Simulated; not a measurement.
G0W0 gap of BaThO$_{3}$ against start, cutoff and frequency model (computed)

```
Ba Th O
1.0
     4.48000    0.00000    0.00000
     0.00000    4.48000    0.00000
     0.00000    0.00000    4.48000
Ba Th O
1 1 3
Direct
  0.00000 0.00000 0.00000
  0.50000 0.50000 0.50000
  0.00000 0.50000 0.50000
  0.50000 0.50000 0.00000
  0.50000 0.00000 0.50000
```

Plane waves and PAW to 420 or 500 eV, scalar-relativistic (no spin–orbit coupling), 4×4×4 k-mesh, no spin polarisation.

(1) The PBE gap on this mesh is 2.99 eV. What does G0W0 make of it (Godby–Needs plasmon pole, bands and screening to 210 eV)?

Answers

(1) 4.07 eV.

All runs:

```tsv
start	bands and screening to	empty bands	frequency model	start gap (eV)	G0W0 gap (eV)	ε∞ (x / y / z where they differ)	levels in doubt	core-seconds
PBE	80 eV	146	Godby–Needs plasmon pole	2.99	3.78	4.2	0	56
PBE	140 eV	338	Godby–Needs plasmon pole	2.99	3.96	4.2	0	310
r2SCAN	140 eV	338	Godby–Needs plasmon pole	3.38	4.18	3.8	0	360
PBE	210 eV	621	Godby–Needs plasmon pole	2.99	4.07	4.1	0	1500
PBE	140 eV	338	contour deformation	2.99	4.06	4.2	0	240
```

In the linearised form a quasiparticle level is E + Z·(Σx + Σc − vxc), with Σc taken at E. Top filled level at k = (0.00, 0.00, 0.00): 10.321 + 0.7808 × (-26.898 + 3.622 + 22.534) = 9.742 eV. Lowest empty level at k = (0.00, 0.00, 0.00): 13.315 + 0.8494 × (-5.729 − 3.990 + 10.309) = 13.816 eV. The first moves by -0.58 eV and the second by +0.50 eV, which opens the gap. With all else alike, changing the cutoff for bands and screening from 80 eV to 140 eV moves the gap by +0.18 eV; changing the frequency model from Godby–Needs plasmon pole to contour deformation moves the gap by +0.10 eV. Step by step in the cutoff (80, 140, 210 eV) the gap moves by +0.18 and +0.11 eV.

Caveats: core times come from shared hosts and scatter; empty f levels make the gap uncertain by about half an eV on these datasets; gaps and ε∞ are on a coarse mesh; screening past the cutoff is left out, which narrows the gap; spin–orbit coupling is left out; the cell was built from a structure type's sites at the measured volume.

Hardware used for the timed runs behind this: 8 threads of Arm Neoverse V1. The machines were shared with other jobs. The program was a development build.
